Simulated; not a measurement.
# CdBr2: a single-point run

Wanted: a converged single-point run for CdBr2, and a check of what comes out. The structure is shown as the input types it.

Computed with an electronic-structure code (density functional or hybrid calculation with the settings of its input, plane waves (as first typed), unless a step's input says otherwise).

3 further runs of the same task are left out: 1 for a known fault of the program, 2 that didn't finish.

### 1 Starting point

Symmetry: R-3m, No. 166, trigonal system. The conventional cell has a = 3.982 Å, b = 3.982 Å, c = 18.851 Å, α = 90.00°, β = 90.00°, γ = 120.00°. Cd (site symmetry -3m) has 6 Br at 2.78 Å as nearest neighbours. Br (site symmetry 3m) is surrounded by 3 Cd at 2.78 Å.

Coordinates:

```xyz
3
Lattice="1.9908 1.1494 6.2837 -1.9908 1.1494 6.2837 0.0000 -2.2987 6.2837" Properties=species:S:1:pos:R:3 pbc="T T T"
Cd    0.0000    0.0000    0.0000
Br    0.0000    0.0000    4.7179
Br    0.0000    0.0000   14.1332
```

### 2 Input and run

File input.yaml:

```yaml
crystal:
  lattice:
    - [1.9907620471, 1.1493670038, 6.2836890664]
    - [-1.9907620471, 1.1493670038, 6.2836890664]
    - [0.0, -2.2987340076, 6.2836890663]
  atoms:
    - { symbol: Cd, position: [0.0, 0.0, 0.0] }
    - { symbol: Br, position: [0.2502722493, 0.2502722493, 0.2502722493] }
    - { symbol: Br, position: [0.7497277507, 0.7497277507, 0.7497277507] }
kpoints:
  mp_grid: { grid: [6, 6, 6] }
hamiltonian:
  xc: pbe
scf:
  occupations: { method: fixed }
  n_extra_bands: 4
  max_iter: 58
output:
  forces: true
  stress: true
  eigenvalues: true
basis:
  ecutwfc: 120
```

On the command line:

```
$ dft run input.yaml --threads 4 --pin off --max-ram 3686MiB --backend cpu --events-out ev --progress --plain --runs-dir out
```

Q: Will this input give a usable result? If not, why, and what should change?

The program finished normally, with warnings (cutoff below recommended, metallic iterate). Its log warns: «basis.ecutwfc = 120 eV is below the records' recommended 420 eV ...»

The suspect setting: basis.ecutwfc is 120. The cutoff lies far under what these potentials need. The potentials' recommended cutoff is 420 eV.

To check: delete basis.ecutwfc (the default then holds).

Of two timed runs behind this (inputs of 3 atoms), the shorter needed 0.74 s of wall time and the longer 1.8 s, on 4 threads of Arm Neoverse N1. Among them: PBE single point, 1.8 s. The hosts were shared, and the program was a development build.
